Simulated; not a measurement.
# Zn$_{4}$Se$_{3}$S (P3m1) at 2 levels of theory

One geometry, relaxed with PBE; plane waves with PAW potentials, scalar-relativistic. No spin polarisation. Gaps are the least over mesh and band path; pressure is positive in compression.

```
Zn Se S
1.0
     3.99922    0.00000    0.00000
    -1.99961    3.46343    0.00000
     0.00000    0.00000   13.10579
Zn Se S
4 3 1
Cartesian
  0.0000 0.0000 0.1056
  0.0000 0.0000 6.5247
  0.0000 2.3090 3.1753
  1.9996 1.1545 9.8636
  0.0000 0.0000 9.0015
  0.0000 2.3090 5.6660
  1.9996 1.1545 12.3465
  0.0000 0.0000 2.4635
```

```
level  cutoff (eV)   k mesh  gap (eV)  pressure (GPa)
  PBE          420  12×12×2      1.23             0.0
```

What comes out on the same cell with PBEsol?

```
 level  cutoff (eV)   k mesh  gap (eV)  pressure (GPa)
PBEsol          420  12×12×2      1.12            -3.1
```

The cell was found from a structure generator's guess, not taken from experiment.

Wall time of the runs with 8 atoms in the input, where recorded: PBE cell relaxation, 3.7 min; PBEsol single point, 8.1 min; PBE single point, 8.2 min. They ran on one thread of AMD EPYC (Zen 3). Each time covers all that its run computed. The hosts were shared, and the program was a development build.
